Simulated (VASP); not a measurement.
AgI (a cell with a defect), 4 atoms in the cell. The cell holds a defect, 4 atoms: a = 4.369 Å, b = 4.558 Å, c = 7.563 Å, α = 88.80°, β = 92.47°, γ = 120.65°. The cell was built by a generator and needn't be a form met in nature.

```yaml
Program: VASP 6.6.1
Task: single point
Functional: PBE
Potentials_or_basis: VASP PAW PBE potentials, release 64 (I, Ag)
Cutoff: 520 eV
k_mesh: 4 × 4 × 2
Occupations: fermi-dirac, width 0.05 eV
Spin: no spin polarisation
Dipole_correction: no
Further_INCAR_settings: ALGO = Fast; EDIFF = 1e-06; NBANDS = 26
```

Potentials or basis: VASP PAW PBE potentials, release 64 (I, Ag).

Run with:

```bash
$ cat potpaw_PBE.64/I/POTCAR potpaw_PBE.64/Ag/POTCAR > POTCAR
$ mpirun -np 1 vasp_std > vasp.out
```

Hardware: 1 thread of AMD EPYC 9R45 (Zen 5), on a shared host.

Problem. Estimate the wall time of this run.

Solution. Run time: 37 s on 1 thread of AMD EPYC 9R45 (Zen 5), on a shared host, peak memory 0.23 GiB. Counts: scf iterations 14, k points 20.
